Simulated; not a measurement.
CaC₂: the functional and the phonons

CaC₂ in the CaC2 structure, in a typed cell, not relaxed.

```
Ca C
1.0
    -1.95000    1.95000    3.21000
     1.95000   -1.95000    3.21000
     1.95000    1.95000   -3.21000
Ca C
1 2
Cartesian
  0.0000 0.0000 0.0000
  0.0000 0.0000 2.5820
  0.0000 0.0000 3.8380
```

DFT; PBE; all-electron PAW datasets (no frozen core) at 940 eV; k mesh 6×6×6; fixed occupations; no spin. Phonons (linear response) are harmonic and in cm⁻¹; i marks an unstable mode. Zone-centre lists hold the optical modes without the non-analytic term.

Caveats: coarse k mesh; atoms are off their rest positions.

At 16.27 Å³ an atom it gives top Γ mode (cm⁻¹) 1882; lowest Γ mode (cm⁻¹) 210.

Q: Repeat with r2SCAN in the same cell, on the same kind of potentials and mesh (r2SCAN by finite displacements). What changes?

A: 
| functional | cutoff (eV) | volume (Å³/atom) | top Γ mode (cm⁻¹) | lowest Γ mode (cm⁻¹) |
| --- | --- | --- | --- | --- |
| r2SCAN in the same cell | 940 | 16.27 | 1887 | 220 |
